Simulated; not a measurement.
# Charge transition levels of As started on a Ge site in diamond Ge

Supercell of 128 atoms (a = 16.053 Å, b = 16.053 Å, c = 16.053 Å, α = 60.00°, β = 60.00°, γ = 60.00°), the single k point (¼, ¼, ¼) without its symmetry partners, the program with PAW and plane waves, without spin–orbit coupling. Each charge state was relaxed with PBEsol; where several starts ran, each row takes the lowest. The valence top and gap of the host come from its small cell on a dense mesh, lined up by the mean potential. Energies hold the monopole and alignment terms (assumed dielectric constant 16.0) and put the Fermi level at the host's valence top.

PBEsol (host gap 0.00 eV):

```
charge  energy less that of q = +2 (eV)  moment (μB)  nearest atoms to the placed atom or the middle of the vacant sites (Å)
   +2*                            0.000          0.0                                      Ge 2.50, Ge 2.51, Ge 2.51, Ge 2.51
    0*                           -0.358          0.0                                      Ge 2.50, Ge 2.50, Ge 2.50, Ge 2.51
```

Where do the PBEsol transition levels lie? A level (q/q′) is [E(q′) − E(q)]/(q − q′).

Among the charges computed, from the valence top: (+2/0) at -0.18 eV (with a starred state), below the gap, across charges that are missing here (it is a level only if those are never the lowest).

* the charge sits partly or wholly in a band of the host, so this cell can't place a level with this state, and a match or miss with it says little.

A level within a few tenths of an eV of an edge may be shallow, or near the edge only because that functional's gap is too small. A cell of this size at one k point can't place a shallow carrier.

PBEsol closes or nearly closes the host's gap, so its charge states and levels have no sound basis.

A level outside the gap means that one of its two charge states isn't stable for a Fermi level in the gap, in this cell.

The four nearest As–Ge distances hardly differ between the two charge states, lying at 2.50 to 2.51 Å in both. This suggests that the electrons removed come from extended host states and not from an orbital localised in the As–Ge bonds. Arsenic brings one valence electron more than germanium. Once the bonds are filled, the extra electron is held only by a strongly screened Coulomb attraction and, with the light conduction-band mass, spreads over many lattice sites. Arsenic is accordingly a well-known shallow single donor in germanium, whose ionised state is +1, the closed-shell charge absent here. Going on to +2 would take an electron from the valence band, so the formal (+2/0) value is no evidence of a double donor. Both computed charges have an odd electron count, so their zero moments don't indicate closed shells; they probably reflect fractional, spin-balanced filling of band states. The results therefore give neither the donor's binding energy nor the spin of its isolated neutral state.

Wall-clock times: PBEsol single point (4 runs, 2 to 128 atoms), 1.6 to 71 s each on 7 to 8 threads, plus one NVIDIA GB300 GPU for 3 of the runs; PBEsol relaxation (2 runs, 128 atoms), 15 to 17 s each on one NVIDIA GB200 GPU, with 8 threads. They ran on 7 to 8 threads of Arm Neoverse V2, plus one NVIDIA GB200 or GB300 GPU for 5 of the runs. Launch command of the longest: `dft run in.yaml --threads 8 --pin off --max-ram 118750MiB --runs-dir r --events-out ev --progress --plain --backend cuda --devices 0,`. The times give a sense of scale, and aren't a controlled comparison. The machines were shared with other jobs. The program was a development build.
